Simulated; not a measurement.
All numbers below come from DFT PBE, scalar-relativistic, plane waves, PAW. Settings: cutoff 420 eV, Γ-centred meshes spaced at most about 0.3 Å⁻¹, and about 0.25 Å⁻¹ or finer for metals (2π included), Gaussian smearing. No spin polarisation.

Temperature and zero-point effects are left out.

Compare these two cells of CaIr₂S₄, each relaxed at this level.

A.

```xyz
7
Lattice="5.7964 0.0000 0.0000 0.0000 5.7964 0.0000 0.0000 0.0000 5.3082" Properties=species:S:1:pos:R:3 pbc="T T T"
Ca    0.0000    0.0000    2.6541
Ir    2.8982    0.0000    0.0000
Ir    0.0000    2.8982    0.0000
S     1.5049    4.2915    4.3597
S     1.5049    1.5049    0.9485
S     4.2915    4.2915    0.9485
S     4.2915    1.5049    4.3597
```

B.

```xyz
14
Lattice="0.0000 5.2486 5.2486 5.2486 0.0000 5.2486 5.2486 5.2486 0.0000" Properties=species:S:1:pos:R:3 pbc="T T T"
Ca    7.8729    7.8729    7.8729
Ca    5.2486    5.2486    5.2486
Ir    1.3121    3.9364    3.9364
Ir    3.9364    3.9364    1.3121
Ir    1.3121    1.3121    1.3121
Ir    3.9364    1.3121    3.9364
S     9.4210    9.4210    9.4210
S     6.7967    3.7004    6.7967
S     6.3247    6.3247    9.4210
S     3.7004    3.7004    3.7004
S     3.7004    6.7967    6.7967
S     6.7967    6.7967    3.7004
S     6.3247    9.4210    6.3247
S     9.4210    6.3247    6.3247
```

Question: Which is lower in energy, and by how much?

Answer: B is lower, by 0.31 eV/atom. A has space group P-42m (No. 111), 25.5 Å³/atom and no gap on its mesh; B has the spinel type, space group Fd-3m (No. 227), 20.7 Å³/atom and a gap of 1.32 eV. Counting S atoms around Ca and Ir (those within 1.25 times the shortest such distance or 1.15 times the sum of covalent radii, 1.27 where that leaves under three), A has Ca 4, Ir 4 and B has Ca 4, Ir 6. The denser one is the lower, and pressure would at first widen the difference. In A, Ca is surrounded by 4 S at 2.73 Å; Ir has 4 S at 2.26 Å; S has 2 Ir at 2.26 Å and 1 Ca at 2.73 Å. In B, around Ca lie 4 S at 2.68 Å; Ir is surrounded by 6 S at 2.41 Å; S has 3 Ir at 2.41 Å, 1 Ca at 2.68 Å and 3 S at 3.04 Å. Both come from invented guesses.

Spin–orbit coupling, which can matter for Ir, is left out. Kohn–Sham gaps at this level usually fall short of measured ones. Cells relaxed within their symmetry can be saddle points.
